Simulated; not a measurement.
Input

```yaml
crystal:
  lattice:
    - [-1.5541499093, 1.5541499093, 1.5541499093]
    - [1.5541499093, -1.5541499093, 1.5541499093]
    - [1.5541499093, 1.5541499093, -1.5541499093]
  atoms:
    - { symbol: Si, position: [0.0, 0.0, 0.0] }
hamiltonian:
  xc: lda
  pseudopotentials:
    kind: paw
    paw:
      Si: "pseudopotentials/Si.paw"
basis:
  ecutwfc: 420
  fft_grid_basis: typed
kpoints:
  mp_grid: { grid: [14, 14, 14], shift: [0, 0, 0] }
magnetization:
  spin_polarized: false
scf:
  occupations: { method: fermi_dirac, width: 0.1 }
relax:
  max_steps: 60
  f_tol: 0.01
  cell: {}
output:
  write_density: true
  write_potential: true
  elf: true
  volumetric_format: npy
```

Output

```
Warning: the record states the generating functional pbe (its physics header spells it `PBE`), which answers neither for hamiltonian.xc's functional nor for the lda family's — results may be inconsistent (PPs are generated against a specific XC)
Engine: dft, x86_64-unknown-linux-gnu
Pseudopotentials: kind: paw
Pseudopotential: Si, paw, valence charge 4, recommended cutoff 420 eV (normal) 
Functional definition: SPW92
  exchange = slater_x
  correlation = pw_c
Crystal: 1 atoms, lattice volume = 15.015 Å³
Basis set: ecut = 420 eV, 321 PW (Γ)
Bands: 6, of which v1, the nominal top of the filled ones, is band 2 counted from 1 (1 counted from 0)
Symmetry: 48 space group operations
Space group: Im-3m (ITA 229), of the structure as read, at distance tolerance 2.5e-5 Å
k-points: 104 of 2744
Non-local potential: Si, projectors of the file, l = 0: 2, l = 1: 2, l = 2: 2
PAW form: soft (Blöchl's): semilocal exchange-correlation on the pseudo side does not see the compensation charge
PAW frozen core: Si, regenerated for the run's functional, and the local potential with it (the file was generated under x = pbe(κ = 0.804, μ = 0.2195149727645171), c = pbe(β = 0.06672455060314922))
PAW one-centre angular grid: Si, 110 points (default); XC on 64 Gauss nodes
Initial density: superposition of atomic densities (neutral atoms: chi_scale 0, normalization atom), corrected by the library's trained network
Initial wavefunctions: pseudopotential atomic-orbital guess
Functional: x = slater, c = lda
SCF iter   1: F=—  HF=-608.210033 eV  |F-HF|=—  |Δ(HF+E_count)|=         —  Δρ=4.04e-3  dr2=2.14e-3  ethr=1.77e-3  ⟨swp⟩=5.1  Hψ=5950  notcnv=0
SCF iter   2: F=—  HF=-608.209185 eV  |F-HF|=—  |Δ(HF+E_count)|=   8.48e-4  Δρ=1.57e-3  dr2=2.85e-4  ethr=5.35e-5  ⟨swp⟩=1.1  Hψ=1467  notcnv=0
SCF iter   3: F=—  HF=-608.209047 eV  |F-HF|=—  |Δ(HF+E_count)|=   1.39e-4  Δρ=1.36e-4  dr2=9.39e-7  ethr=7.13e-6  ⟨swp⟩=2.0  Hψ=815  notcnv=0
SCF iter   4: F=—  HF=-608.209048 eV  |F-HF|=—  |Δ(HF+E_count)|=   8.40e-7  Δρ=2.19e-5  dr2=7.69e-8  ethr=2.35e-8  ⟨swp⟩=2.3  Hψ=829  notcnv=0
iter 5 did not close the SCF: its close was put off for the readings that it lacked (scf_convergence_deferred on its scf_iter line)
SCF iter   5: F=-608.209048 eV  HF=-608.209048 eV  |F-HF|=7.46e-10  |Δ(HF+E_count)|=   3.70e-8  Δρ=2.83e-6  dr2=1.27e-9  ethr=1.92e-9  ⟨swp⟩=2.0  Hψ=814  notcnv=0
SCF iter   6: F=-608.209048 eV  HF=-608.209048 eV  |F-HF|=1.71e-12  |Δ(HF+E_count)|=  6.08e-10  Δρ=1.35e-7  dr2=2.94e-12  ethr=3.18e-11  ⟨swp⟩=3.6  Hψ=2290  notcnv=0
SCF 1 converged in 6 iterations: F = -608.209048 eV  dr2 = 2.94e-12
relax step   1: F+E_penalty+E_count = -608.20904752 eV  Δ(F+E_penalty+E_count) = +0.000e0 eV  max|allowed force component| = 0.000e0 eV/Å  Δτ_max = 0.0000 Å  P = -5.673 GPa  Ω = 15.015 Å³  (6 SCF iters, accepted)
...
SCF iter   2: F=-608.226600 eV  HF=-608.226600 eV  |F-HF|=1.14e-8  |Δ(HF+E_count)|=   4.15e-8  Δρ=1.05e-5  dr2=1.21e-8  ethr=8.69e-10  ⟨swp⟩=5.0  Hψ=2450  notcnv=0
SCF 4 converged in 2 iterations: F = -608.226600 eV  dr2 = 1.21e-8
relax step   4: F+E_penalty+E_count = -608.22660027 eV  Δ(F+E_penalty+E_count) = -1.322e-6 eV  max|allowed force component| = 0.000e0 eV/Å  Δτ_max = 0.0000 Å  P = -0.002 GPa  Ω = 14.094 Å³  energy of the carried Pulay correction = +2.506e-4 eV  (2 SCF iters, dr2 threshold 3.48e-8 eV, accepted)
Initial wavefunctions: pseudopotential atomic-orbital guess (no wavefunctions were taken with the density)
iter 1 solved again at ethr=2.32e-8 eV; its pass at ethr=3.10e-3 eV (dr2=9.28e-7 eV) is discarded
SCF iter   1: F=—  HF=-608.226432 eV  |F-HF|=—  |Δ(HF+E_count)|=         —  Δρ=3.92e-5  dr2=2.32e-8  ethr=2.32e-8  ⟨swp⟩=3.0  Hψ=7921  notcnv=0
SCF iter   2: F=—  HF=-608.226432 eV  |F-HF|=—  |Δ(HF+E_count)|=   5.65e-8  Δρ=1.96e-5  dr2=5.43e-9  ethr=5.81e-10  ⟨swp⟩=1.0  Hψ=629  notcnv=0
SCF iter   3: F=-608.226432 eV  HF=-608.226432 eV  |F-HF|=9.32e-12  |Δ(HF+E_count)|=   1.95e-8  Δρ=3.94e-7  dr2=2.34e-12  ethr=1.00e-12  ⟨swp⟩=3.9  Hψ=2328  notcnv=0
SCF 5 converged in 3 iterations: F = -608.226432 eV  dr2 = 2.34e-12
relax step   5: F+E_penalty+E_count = -608.22643164 eV  Δ(F+E_penalty+E_count) = +1.686e-4 eV  max|allowed force component| = 0.000e0 eV/Å  Δτ_max = 0.0000 Å  P = -0.025 GPa  Ω = 14.094 Å³  stress off target by 2.54e-2 GPa  SCF on the basis re-selected at this cell (its energy is not comparable with the rows above)  (3 SCF iters)
basis re-selected at this cell: Δ(F+E_penalty+E_count) = +1.686e-4 eV, ΔP = -0.024 GPa vs the last step (what re-selecting the basis moved, of the pressure what is left beyond the Pulay correction that the steps carried, after the strain that the cell walked since its last selection, with what the two solves' SCF thresholds leave and, on support functions, any second-order correction that the steps lacked; it is no measure of the basis error at this ecutwfc). This SCF's stress stands 2.54e-2 GPa from its target on what of the cell is left free (relax.cell.stress_tol is 5.00e-2 GPa) and its largest allowed force component is 0.00e0 eV/Å (relax.f_tol is 1.00e-2 eV/Å): within both
SCF converged after 3 iterations
Free energy (F): -608.226432 eV
Harris-Foulkes:  -608.226432 eV  (|F-HF|=9.32e-12)
Internal energy: -608.214520 eV  (E = F + TS)
E sigma→0 (E₀):  -608.220476 eV
Entropy (-TS):   -0.011912 eV (-11.912 meV/atom)
Fermi energy:    10.795322 eV
--- Per-component energies (eV) ---
  E_band       = 20.413893
  E_kinetic    = 41.797579
  E_local      = 2.232752  (includes V_loc(G=0)·N_el)
  E_nonlocal   = 26.599301
  E_hartree    = 0.388030
  E_xc         = -56.039152
  E_vxc        = -48.685903  (∫ρ·V_xc dr)
  E_paw        = -485.524660  (= ΣΔE_a)
  E_vpaw       = -2.305905  (= ΣTr[D̂ρ^β])
  E_aug_tail   = 0.000007  (compensation charges beyond the density's cutoff)
  E_ewald      = -137.752707
  E_core_change = 0.084331  (= ΣΔE_core)
  E_smearing   = -0.011912  (= −TS)
  E_closure    = 0.000000  (closes the sum)
  Σ components = -608.226432   (vs F -608.226432, Δ=0.00e0)
--- Forces (eV/Å), atoms counted from 1 ---
  atom   1  Si     0.00000000    -0.00000000     0.00000000
  max |Σ_I F_I| component: 5.26e-31 eV/Å
--- Stress (GPa, compression-positive) ---
       -0.025441      -0.000000      -0.000000
       -0.000000      -0.025441       0.000000
       -0.000000       0.000000      -0.025441
  P = ⅓ Tr σ = -0.0254 GPa (-0.254 kbar)
--- Band table (eV; the first three rows and the last of 104) ---
  k-point 0: bands = ["-3.7525", "22.4292", "22.4292", "22.4292", "23.4078", "23.4078"]
  k-point 1: bands = ["-3.5927", "20.5621", "21.1195", "22.1985", "22.9010", "24.2991"]
  k-point 2: bands = ["-3.1141", "17.6639", "19.6811", "21.5898", "21.8217", "23.9231"]
  k-point 103: bands = ["10.2511", "10.2511", "10.2511", "12.1438", "13.0622", "13.0622"]
--- Relaxed structure (4 steps of the walk, 4 accepted, 1 SCFs on fresh bases) ---
  F+E_penalty+E_count = -608.22643164 eV   max|allowed force component| = 0.000e0 eV/Å   (the final SCF, on the basis selected at the relaxed cell)
  cell:  # Å, volume = 14.0937 Å³
    - [-1.5216738031002341, 1.5216738031002341, 1.5216738031002341]
    - [1.5216738031002341, -1.5216738031002341, 1.5216738031002341]
    - [1.5216738031002341, 1.5216738031002341, -1.5216738031002341]
  atoms:
    - { symbol: Si, position: [0.0, 0.0, 0.0] }
```

Timing: the run behind this took 1.9 s on 2 threads (processor not recorded). The program was a development build.
